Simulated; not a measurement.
Two free-standing sheets computed with a plane-wave code: WSe2 (2H monolayer, relaxed with r2SCAN, a = 3.314 Å); MoSi2P4 (MoSi2N4-type monolayer, relaxed with r2SCAN, a = 3.465 Å). These are one-electron levels of isolated sheets against the vacuum level; interface dipoles and quasiparticle corrections are left out. The cells were built from prototypes, so some may not be known phases; spin polarisation is off.

```tsv
level	WSe2 valence top (eV)	WSe2 conduction bottom (eV)	MoSi2P4 valence top (eV)	MoSi2P4 conduction bottom (eV)
PBE	-5.12	-3.59	-5.26	-4.59
r2SCAN	-5.33	-3.68	-5.42	-4.68
HSE06	-5.50	-3.51	-5.57	-4.60
PBE0	-5.83	-3.19	-5.88	-4.32
```

(1) Work out the band offsets of the pair with HSE06.

(2) Which type of alignment is that, and where do carriers collect?

(3) What is the lattice mismatch?

(4) Do the edges of MoSi2P4 straddle the water redox levels at pH 0, −4.44 and −5.67 eV?

## Answers

(1) Valence offset: -5.50 − (-5.57) = 0.07 eV, with WSe2 on top. Conduction offset: |-3.51 − (-4.60)| = 1.09 eV, with MoSi2P4 lower.

(2) Type II: holes collect in WSe2 and electrons in MoSi2P4, across an interlayer gap of -4.60 − (-5.50) = 0.90 eV. One offset is under 0.1 eV, so the type isn't safe. All levels in the table give this type.

(3) (3.465 − 3.314)/3.314 = +4.6 %, so a stack forms a moiré pattern or strains both layers.

(4) The conduction bottom, -4.60 eV, lies 0.16 eV below H⁺/H₂, and the valence top, -5.57 eV, 0.10 eV above O₂/H₂O: no.

No spin-orbit coupling is included; it can move band edges with weight on the heavy atoms by tenths of an eV.

The meshes of the hybrids are coarse, so their gaps aren't converged to the digits shown.

For some runs the program warns that the potential is rough where the density is thin, which bears on empty states near the vacuum.

Time and hardware: 12 timed runs behind this (inputs of 3 to 7 atoms) needed 5.1 to 97 s of wall time each (median 30 s), on 2 to 4 threads of AMD EPYC 7R13 (Zen 3) or AMD EPYC 9R45 (Zen 5), plus one NVIDIA H100 GPU for 4 of the runs. Among them: PBE band structure (2 runs), 5.1 to 10 s each on 2 to 4 threads; PBE0 single point (2 runs), 47 to 94 s each on 2 to 4 threads, plus one NVIDIA H100 GPU for one of the runs. This isn't a like-for-like benchmark. The hosts were shared with other jobs. The program was a development build.
